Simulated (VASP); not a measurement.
# SiNi3: Si into a neighbouring Si vacancy, part 3 of 4

Aim: the barrier for one hop in SiNi3: Si into a neighbouring Si vacancy. The start is a cell from a database of measured crystal structures.

VASP 6.6.1; PBE, spin-polarised from a ferromagnetic start; plane waves and PAW (Ni, Si).

Still holding for the runs below: The magnetic state follows from one typed start and may not be the lowest.

So far. Step 2 (Relax the host): The run ended after 3 ionic steps, 0.030 eV below its first step, once forces and stress met EDIFFG = -0.02. Step 3 (Relax the start): The run ended after 10 ionic steps, 0.078 eV below its first step, once the forces on the free atoms met EDIFFG = -0.05.

The database entry behind the starting cell differs from later determinations by our own check (an axis about 0.9 % long against later determinations), so it need not match the best structure at ambient conditions.

**4. Relax the end**

The end state is relaxed in the same way, so that both ends share their errors.

INCAR reads:

```
SYSTEM = SiNi4
PREC = Normal
ENCUT = 280
EDIFF = 1E-05
NELM = 120
ISMEAR = 1
SIGMA = 0.15
LREAL = Auto
ALGO = Fast
GGA = PE
NBANDS = 96
ISPIN = 2
MAGMOM = 1 1 1 1 1 1 1 1 1 1 1 1 0 0 0
LASPH = .TRUE.
LMAXMIX = 4
LORBIT = 11
LWAVE = .FALSE.
LCHARG = .FALSE.
KPAR = 3
IBRION = 2
NSW = 60
ISIF = 2
EDIFFG = -0.05
POTIM = 0.4
MAXMIX = 40
ISYM = 0
```

POSCAR reads:

```
SiNi4
1.0
   -3.5030935155      3.5030935155      3.5030935155
    3.5030935155     -3.5030935155      3.5030935155
    3.5030935155      3.5030935155     -3.5030935155
Ni Si
12 3
Direct
    0.2486563150      0.2488272976      0.5003741529
    0.7534598427      0.7526108249      0.5042388678
    0.7506571685      0.2462328432     -0.0002471471
    0.2495509106      0.7551201254     -0.0005498763
    0.2455392331      0.4990466628      0.2463780232
    0.7479749419     -0.0026493322      0.2509331570
    0.7492373453      0.4955064783      0.7474086090
    0.2474614784     -0.0040343820      0.7528404184
    0.5026465754      0.2498768553      0.2542220828
    0.0028708635      0.7484089261      0.2498328028
   -0.0052154873      0.2483273778      0.7515719459
    0.5009405849      0.7518992158      0.7484132912
   -0.0080671906     -0.0028589880     -0.0041027063
    0.5001128193      0.0006952303      0.5044633523
    0.0026090594      0.5013341224      0.5012689492
```

KPOINTS reads:

```
Automatic mesh
0
Gamma
4 4 4
0 0 0
```

The projector-augmented-wave data sets are Ni and Si (PBE family, release 64).

Launch:

```
mpirun -np 3 vasp_std
```

Output:

```text
[... set-up lines as in an earlier step ...]
 entering main loop
       N       E                     dE             d eps       ncg     rms          rms(c)
DAV:   1     0.766588097282E+03    0.76659E+03   -0.35708E+04 13824   0.114E+03
DAV:   2    -0.202760027447E+02   -0.78686E+03   -0.73170E+03 13824   0.292E+02
DAV:   3    -0.973718859807E+02   -0.77096E+02   -0.68148E+02 14560   0.108E+02
DAV:   4    -0.997021867630E+02   -0.23303E+01   -0.23149E+01 15248   0.211E+01
DAV:   5    -0.997535274074E+02   -0.51341E-01   -0.51328E-01 16792   0.253E+00    0.387E+01
RMM:   6    -0.100284948069E+03   -0.53142E+00   -0.13981E+02 13824   0.634E+01    0.377E+01
RMM:   7    -0.861041384456E+02    0.14181E+02   -0.39413E+01 13824   0.350E+01    0.831E+00
RMM:   8    -0.877047759407E+02   -0.16006E+01   -0.19007E+00 13824   0.665E+00    0.176E+01
RMM:   9    -0.859841629469E+02    0.17206E+01   -0.13291E+00 13824   0.616E+00    0.521E+00
RMM:  10    -0.858734870197E+02    0.11068E+00   -0.24755E-01 13832   0.238E+00    0.333E+00
RMM:  11    -0.858453286591E+02    0.28158E-01   -0.80934E-02 13828   0.141E+00    0.226E+00
RMM:  12    -0.858242480263E+02    0.21081E-01   -0.34068E-02 13876   0.940E-01    0.111E+00
RMM:  13    -0.858241493864E+02    0.98640E-04   -0.84865E-03 14368   0.418E-01    0.727E-01
RMM:  14    -0.858231393563E+02    0.10100E-02   -0.56728E-03 13831   0.366E-01    0.549E-01
RMM:  15    -0.858218644816E+02    0.12749E-02   -0.17918E-03 13985   0.203E-01    0.169E-01
RMM:  16    -0.858223040347E+02   -0.43955E-03   -0.92483E-04 13915   0.140E-01    0.290E-01
RMM:  17    -0.858218935701E+02    0.41046E-03   -0.51008E-04 13830   0.116E-01    0.897E-02
RMM:  18    -0.858218999354E+02   -0.63652E-05   -0.18413E-04 14371   0.571E-02    0.790E-02
RMM:  19    -0.858218754175E+02    0.24518E-04   -0.65247E-05 13292   0.360E-02    0.206E-02
RMM:  20    -0.858218788618E+02   -0.34443E-05   -0.25197E-05  9663   0.166E-02
   1 F= -.85821879E+02 E0= -.85826995E+02  d E =-.858219E+02  mag=     2.4848
 curvature:   0.00 expect dE= 0.000E+00 dE for cont linesearch  0.000E+00
 trial: gam= 0.00000 g(F)=  0.335E-01 g(S)=  0.000E+00 ort = 0.000E+00 (trialstep = 0.100E+01)
 search vector abs. value=  0.335E-01
 bond charge predicted
       N       E                     dE             d eps       ncg     rms          rms(c)
DAV:   1    -0.858423263465E+02   -0.20451E-01   -0.46613E+00 14936   0.638E+00    0.365E-01
RMM:   2    -0.858461563344E+02   -0.38300E-02   -0.44663E-02 13824   0.120E+00    0.327E-01
RMM:   3    -0.858471320815E+02   -0.97575E-03   -0.77949E-03 13824   0.370E-01    0.370E-01
RMM:   4    -0.858464672669E+02    0.66481E-03   -0.21261E-03 13859   0.232E-01    0.131E-01
RMM:   5    -0.858464401148E+02    0.27152E-04   -0.48279E-04 13913   0.997E-02    0.900E-02
RMM:   6    -0.858464813818E+02   -0.41267E-04   -0.24697E-04 13828   0.785E-02    0.119E-01
RMM:   7    -0.858464027698E+02    0.78612E-04   -0.88471E-05 13669   0.482E-02    0.188E-02
RMM:   8    -0.858464063414E+02   -0.35716E-05   -0.23544E-05  8602   0.196E-02
   2 F= -.85846406E+02 E0= -.85851385E+02  d E =-.245275E-01  mag=     2.4894
[...]
3 F= -.85853097E+02 E0= -.85857916E+02  d E =-.312182E-01  mag=     2.4958
[...]
4 F= -.85853142E+02 E0= -.85857948E+02  d E =-.312633E-01  mag=     2.4963
[...]
5 F= -.85855742E+02 E0= -.85860511E+02  d E =-.259936E-02  mag=     2.4978
 trial-energy change:   -0.002599  1 .order   -0.002545   -0.003362   -0.001729
 step:   2.0897(harm=  2.4135)  dis= 0.00757  next Energy=   -85.856444 (dE=-0.330E-02)
 bond charge predicted
       N       E                     dE             d eps       ncg     rms          rms(c)
DAV:   1    -0.858564129439E+02   -0.67010E-03   -0.33052E-01 14624   0.169E+00    0.895E-02
RMM:   2    -0.858566226284E+02   -0.20968E-03   -0.26923E-03 13824   0.298E-01    0.133E-02
RMM:   3    -0.858566727997E+02   -0.50171E-04   -0.43887E-04 13824   0.790E-02    0.870E-03
RMM:   4    -0.858566788572E+02   -0.60575E-05   -0.55070E-05 13277   0.323E-02
   6 F= -.85856679E+02 E0= -.85861417E+02  d E =-.353665E-02  mag=     2.4990
 curvature:  -1.22 expect dE=-0.445E-03 dE for cont linesearch -0.474E-04
 trial: gam= 0.01391 g(F)=  0.365E-03 g(S)=  0.000E+00 ort = 0.348E-03 (trialstep = 0.136E+01)
 search vector abs. value=  0.375E-03
 reached required accuracy - stopping structural energy minimisation
```

Run time: 5.8 min. Hardware: 3 MPI ranks of AMD EPYC 9R45, shared host; peak memory 1.2 GiB; 17 min of CPU time.

From OUTCAR (step 4):

```text
 Found     36 irreducible k-points:

   NELECT =     132.0000    total number of electrons

 E-fermi :   9.4360

 spin component 1
 k-point     1 :       0.0000    0.0000    0.0000
  band No.  band energies     occupation
    ...
     63       9.1953      1.02283
     64       9.2338      1.03348
     65       9.3712      0.83050
     66       9.3736      0.82068
     67       9.3740      0.81881
     68       9.6306     -0.03472
     69       9.6327     -0.03443
     70       9.6423     -0.03264
     71      10.0587     -0.00000
     72      10.0590     -0.00000
    ...

 k-point     2 :       0.2500    0.0000    0.0000
  band No.  band energies     occupation
    ...
     63       8.8587      1.00000
     64       8.8873      1.00000
     65       9.0604      1.00114
     66       9.0694      1.00148
     67       9.2853      1.02559
     68       9.7887     -0.00220
     69       9.9625     -0.00000
     70      10.1274     -0.00000
     71      10.3233     -0.00000
     72      10.4214     -0.00000
    ...

 k-point     3 :       0.0000    0.2500    0.0000
  band No.  band energies     occupation
    ...
     63       8.8590      1.00000
     64       8.8929      1.00000
     65       9.0591      1.00109
     66       9.0666      1.00137
     67       9.2865      1.02478
     68       9.7832     -0.00255
     69       9.9581     -0.00000
     70      10.1277     -0.00000
     71      10.3243     -0.00000
     72      10.4204     -0.00000
    ...

 k-point     4 :       0.0000    0.0000    0.2500
  band No.  band energies     occupation
    ...
     63       8.8584      1.00000
     64       8.8876      1.00000
     65       9.0595      1.00111
     66       9.0695      1.00149
     67       9.2853      1.02560
     68       9.7890     -0.00217
     69       9.9613     -0.00000
     70      10.1272     -0.00000
     71      10.3231     -0.00000
     72      10.4214     -0.00000
    ...

  Total       -4.5151626     -4.4118014     -4.5128808     -0.0038746      0.0036721     -0.0015046
  in kB      -42.0696395    -41.1065810    -42.0483793     -0.0361009      0.0342143     -0.0140193
  external PRESSURE =     -41.7415333 kB  Pullay stress =       0.0000000 kB

 POSITION                                       TOTAL-FORCE (eV/Angst)
 -----------------------------------------------------------------------------------
      1.74753      1.74350     -0.00726         0.005143     -0.004783     -0.008308
      1.75350      1.76241      3.49840         0.032202      0.008401     -0.017072
     -1.75107      1.76355      3.49314        -0.021461     -0.006206      0.015124
      1.76267     -1.76181      3.49993        -0.021762      0.002844     -0.021138
      1.74901      0.00117      1.74615         0.025431     -0.001108     -0.006550
      1.75532      0.00142      5.24436         0.006394      0.012443      0.020498
      1.74678      3.50708      1.74738         0.015301     -0.016938      0.003916
      5.25806      0.00053      1.74102        -0.011401      0.010669      0.006557
      0.00403      1.76431      1.73866        -0.012926     -0.005379     -0.000344
      3.50239     -1.74027      1.75375         0.010734      0.004579     -0.009148
      0.00333      5.24728      1.73885        -0.016605     -0.009578     -0.010661
      3.50138      1.74331      1.75048         0.011099     -0.006336      0.017013
      0.00636     -0.00205      6.99334        -0.021128      0.007315      0.021276
      3.50967      0.00207      3.49202        -0.020904      0.014599      0.012152
      3.50017      0.00487     -0.00223         0.019883     -0.010522     -0.023313
 -----------------------------------------------------------------------------------
    total drift:                               -0.009479      0.002185     -0.007581

  FREE ENERGIE OF THE ION-ELECTRON SYSTEM (eV)
  ---------------------------------------------------
  free  energy   TOTEN  =       -85.8566788572 eV

  energy  without entropy=      -85.8708945734  energy(sigma->0) =      -85.86141743

 total charge
# of ion       s       p       d       tot
------------------------------------------
    1        0.486   0.517   8.378   9.381
    2        0.486   0.515   8.377   9.377
    3        0.486   0.516   8.378   9.380
    4        0.486   0.517   8.377   9.380
    5        0.485   0.515   8.377   9.377
    6        0.485   0.515   8.377   9.377
    7        0.485   0.515   8.377   9.378
    8        0.485   0.515   8.377   9.377
    9        0.486   0.516   8.377   9.380
   10        0.486   0.517   8.378   9.382
   11        0.486   0.516   8.377   9.378
   12        0.486   0.517   8.378   9.381
   13        0.730   0.829   0.000   1.559
   14        0.730   0.829   0.000   1.559
   15        0.730   0.829   0.000   1.559
--------------------------------------------------
tot          8.019   8.678 100.528 117.226

 magnetization (x)
# of ion       s       p       d       tot
------------------------------------------
    1       -0.004  -0.012   0.240   0.224
    2       -0.004  -0.012   0.245   0.229
    3       -0.004  -0.012   0.240   0.223
    4       -0.004  -0.012   0.244   0.228
    5       -0.004  -0.012   0.244   0.228
    6       -0.004  -0.012   0.244   0.228
    7       -0.004  -0.012   0.244   0.228
    8       -0.004  -0.012   0.244   0.228
    9       -0.004  -0.012   0.247   0.230
   10       -0.004  -0.012   0.241   0.224
   11       -0.004  -0.012   0.244   0.227
   12       -0.004  -0.012   0.237   0.221
   13       -0.002  -0.013   0.000  -0.015
   14       -0.002  -0.013   0.000  -0.015
   15       -0.002  -0.013   0.000  -0.015
--------------------------------------------------
tot         -0.056  -0.187   2.914   2.672

[... 6 parts as in an earlier step ...]

[... 10 further parts left out ...]
```

Relaxation path:

```csv
step,energy less that of the first step (eV),largest force (eV/Å)
1,0.0000,0.3728
2,-0.0245,0.1965
3,-0.0312,0.1052
4,-0.0313,0.1093
5,-0.0339,0.0537
6,-0.0348,0.0374
```

The atoms that moved most (Å):

```csv
atom,dx,dy,dz,length
Si13,0.002,0.031,0.011,0.033
Ni8,-0.001,-0.015,0.022,0.027
Ni5,-0.002,0.026,0.001,0.026
Ni4,-0.006,0.011,-0.021,0.025
Ni11,-0.015,0.000,0.017,0.022
Ni7,0.017,0.000,0.005,0.018
Ni3,0.017,-0.003,0.000,0.017
Ni12,0.000,0.001,-0.017,0.017
```

The relaxed structure:

```xyz
15
Lattice="-3.5031 3.5031 3.5031 3.5031 -3.5031 3.5031 3.5031 3.5031 -3.5031" Properties=species:S:1:pos:R:3 pbc="T T T"
Ni    1.7475    1.7435   -0.0073
Ni    1.7535    1.7624    3.4984
Ni   -1.7511    1.7635    3.4931
Ni    1.7627   -1.7618    3.4999
Ni    1.7490    0.0012    1.7462
Ni   -1.7478    3.5045    1.7413
Ni    1.7468    3.5071    1.7474
Ni    1.7550    3.5036   -1.7621
Ni    0.0040    1.7643    1.7387
Ni    3.5024   -1.7403    1.7538
Ni    3.5064    1.7442   -1.7642
Ni    3.5014    1.7433    1.7505
Si    0.0064   -0.0021   -0.0128
Si    0.0066    3.5052   -0.0111
Si    3.5002    0.0049   -0.0022
```

This step gave:

```yaml
electronic_cycles: 46
free_energy_toten: -85.8567 eV
energy_at_zero_smearing: -85.8614 eV
moment_of_the_cell_from_the_last_line_of_the_log: 2.499 μB
```

The run ended after 6 ionic steps, 0.035 eV below its first step, once the forces on the free atoms met EDIFFG = -0.05.

(Continued in part 4 of 4.)

[Lines on the potential files, build, host, timing and source positions are cut from VASP's logs without a mark.]

[Logs are printed without paths, hosts, clocks, repeated set-up lines and the standing remarks that a program may print on its own settings, such as how far it seeks lower states.]

[Hosts, paths, dates, database ids (printed as entryN), source tags and the programs' standing remarks are cut or masked in the printed files.]

[Runs that stopped without an error message from VASP are left out.]
